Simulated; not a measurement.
**InGaN2: how the settings move a single-point run**

Aim: see which settings change the result for InGaN2, by how much, and at what cost. The cell is built on a prototype (ordering on zincblende) and needn't be the phase found in nature.

Method: reference: DFT, HSE06, plane waves, PAW.

1 further run of the same task is left out (for a known fault of the program).

## 1. The starting structure

Symmetry: R3m, No. 160, trigonal system. The conventional cell has a = 3.354 Å, b = 3.354 Å, c = 16.571 Å, α = 90.00°, β = 90.00°, γ = 120.00°. Ga (site symmetry 3m) has 4 N at 1.92 to 2.03 Å as nearest neighbours. In (site symmetry 3m) has 4 N at 2.11 to 2.17 Å as nearest neighbours. N (site symmetry 3m) has 3 Ga at 2.03 Å and 1 In at 2.17 Å as nearest neighbours. Around N (site symmetry 3m) lie 1 Ga at 1.92 Å and 3 In at 2.11 Å.

Coordinates:

```cif
data_structure
_symmetry_space_group_name_H-M 'P 1'
_symmetry_Int_Tables_number 1
_cell_length_a 5.8532
_cell_length_b 5.8532
_cell_length_c 5.8532
_cell_angle_alpha 33.301
_cell_angle_beta 33.301
_cell_angle_gamma 33.301
_cell_volume 53.82
loop_
_atom_site_label
_atom_site_type_symbol
_atom_site_fract_x
_atom_site_fract_y
_atom_site_fract_z
_atom_site_occupancy
Ga1 Ga 0.99897 0.99897 0.99897 1
In1 In 0.49947 0.49947 0.49947 1
N1 N 0.36841 0.36841 0.36841 1
N2 N 0.88315 0.88315 0.88315 1
```

## 2. The reference run

The input, input.yaml:

```yaml
crystal:
  lattice:
    - [1.6771431268, 0.9682990357, 5.5235297027]
    - [-1.6771431268, 0.9682990357, 5.5235297027]
    - [0.0, -1.9365980714, 5.5235297027]
  atoms:
    - { symbol: Ga, position: [0.9989676314, -0.0010323686, -0.0010323686] }
    - { symbol: In, position: [0.4994718088, 0.4994718088, 0.4994718088] }
    - { symbol: "N", position: [0.3684123773, 0.3684123773, 0.3684123773] }
    - { symbol: "N", position: [0.8831481825, 0.8831481825, 0.8831481825] }
kpoints:
  mp_grid: { grid: [4, 4, 4] }
hamiltonian:
  xc: hse06
scf:
  occupations: { method: fixed }
  n_extra_bands: 5
output:
  forces: true
  stress: true
  eigenvalues: true
  write_density: true
  write_potential: true
  elf: true
  volumetric_format: npy
```

Run with:

```console
> dft run input.yaml --threads 4 --pin off --max-ram 3686MiB --backend cpu --events-out ev --progress --plain --runs-dir out
```

## 3. Variant: xc lc_wpbe

Changes to input.yaml since step 2:

```diff
@@ -13,3 +13,3 @@
 hamiltonian:
-  xc: hse06
+  xc: lc_wpbe
 scf:
@@ -21,5 +21 @@
   eigenvalues: true
-  write_density: true
-  write_potential: true
-  elf: true
-  volumetric_format: npy
```

## 4. Changed: exchange pbe, correlation pbe, coeff 0.1, omega 0.2078

Changes to input.yaml since step 2:

```diff
@@ -13,3 +13,6 @@
 hamiltonian:
-  xc: hse06
+  xc:
+    exchange: pbe
+    correlation: pbe
+    exx: { coeff: 0.1, omega: 0.2078 }
 scf:
@@ -21,5 +24 @@
   eigenvalues: true
-  write_density: true
-  write_potential: true
-  elf: true
-  volumetric_format: npy
```

## 5. Changing settings: ecutrho_ratio 12

Changes to input.yaml since step 2:

```diff
@@ -17,2 +17,3 @@
   n_extra_bands: 5
+  max_iter: 58
 output:
@@ -21,5 +22,3 @@
   eigenvalues: true
-  write_density: true
-  write_potential: true
-  elf: true
-  volumetric_format: npy
+basis:
+  ecutrho_ratio: 12
```

**Question.** What will these runs give? Wanted: for each run, ending; energy change; pressure; gap; force.

The runs gave:

```
                                                      run     ending   energy change  pressure (GPa)  gap (eV)  force (eV/Å)  cycles  time
                                                reference  converged               0            -0.9      1.27          0.16      17  27 s
                                            1: xc lc_wpbe  converged  not comparable            -6.6      6.44          0.29      22  36 s
2: exchange pbe, correlation pbe, coeff 0.1, omega 0.2078  converged  not comparable             2.4      0.61          0.08      17  25 s
                                      3: ecutrho_ratio 12  converged    0.0 meV/atom            -0.9      1.27          0.16      18  32 s
```

Times don't compare one to one where runs were asked for different outputs or read a saved state (see the inputs); cycles may leave out searches for a lower state.

Residual by cycle in the longest SCF loop of each run; runs are numbered as in the table. The quantity is the density residual dr2, in eV.

```
cycle  reference    run 1    run 2    run 3
    1     0.0463    0.033  0.00898   0.0462
    2    0.00653   0.0423  0.00103  0.00654
    3    0.00319   0.0125   4.5e-4   0.0032
    4     2.9e-4  0.00325   7.2e-5   2.9e-4
    5     2.3e-4   1.6e-4   6.4e-5   2.3e-4
    6     5.9e-5   8.4e-5   9.9e-7   5.8e-5
    7     3.4e-6   3.0e-6   1.0e-6   3.4e-6
    8          -        -   3.1e-8        -
```

«ecutrho_ratio 12» leaves the energy as it was.

Run times: 4 timed runs behind this (inputs of 4 atoms) took 25 to 36 s of wall time each, on 4 threads of Arm Neoverse N1. Of these: HSE06 single point, 27 s. The hosts were shared, so the times are rough. The program was a development build.
